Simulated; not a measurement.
GdMg2 with scf.eigensolver.kind, basis.precision, hamiltonian.hubbard changed

Level of theory: PBE, collinear spin, scalar-relativistic; plane waves to 420 eV (PAW set soft_2), k-mesh 4×4×4. These are the settings of the reference run.

Cell:

```cif
data_structure
_symmetry_space_group_name_H-M 'P 1'
_symmetry_Int_Tables_number 1
_cell_length_a 6.0836
_cell_length_b 6.0836
_cell_length_c 8.6035
_cell_angle_alpha 90.000
_cell_angle_beta 90.000
_cell_angle_gamma 90.000
_cell_volume 318.42
loop_
_atom_site_label
_atom_site_type_symbol
_atom_site_fract_x
_atom_site_fract_y
_atom_site_fract_z
_atom_site_occupancy
Gd1 Gd 0.00000 0.50000 0.25000 1
Gd2 Gd 0.50000 0.00000 0.75000 1
Gd3 Gd 0.00000 0.00000 0.50000 1
Gd4 Gd 0.50000 0.50000 0.00000 1
Mg1 Mg 0.00000 0.25000 0.87500 1
Mg2 Mg 0.50000 0.75000 0.37500 1
Mg3 Mg 0.00000 0.75000 0.87500 1
Mg4 Mg 0.50000 0.25000 0.37500 1
Mg5 Mg 0.25000 0.50000 0.62500 1
Mg6 Mg 0.75000 0.00000 0.12500 1
Mg7 Mg 0.75000 0.50000 0.62500 1
Mg8 Mg 0.25000 0.00000 0.12500 1
```

The reference run of this cell is solved again as a single point with these keys changed:

| key | reference run | changed run |
| --- | --- | --- |
| scf.eigensolver.kind | not typed | davidson |
| basis.precision | not typed | f64 |
| hamiltonian.hubbard | not typed | {sites: [{species: Gd, l: f, u_eff: 5.0}], double_counting: fll} |

**Question.** Does this change matter?

**Answer.** 

| quantity | reference run | changed run |
| --- | --- | --- |
| pressure (GPa) | -0.1 | 0.1 |
| largest force (eV/Å) | 0.00 | 0.00 |
| gap on the mesh (eV) | 0.00 | 0.00 |
| moment of the cell (μB) | 29.86 | 33.12 |

The Hamiltonian isn't the same, so energies aren't compared. It took 17 iterations.

Caveats: the reference run: Gd without a U keeps its half-filled shell, but its 4f levels lie too near the Fermi level; the reference run: open f or d shells may hold a state above the lowest; a single point, atoms not relaxed again; a change of U can also leave the f or d shell in another state.

Run times: of two timed runs behind this (inputs of 12 atoms), the shorter took 36 s of wall time and the longer 49 s, on 8 threads of Arm Neoverse V1. For example: PBE single point, 36 s. Launch command: `dft run input.yaml --threads 8 --pin off --max-ram 14336MiB --backend cpu --events-out ev --progress --plain --runs-dir out`. The hosts were shared, so the times are rough. The program was a development build.
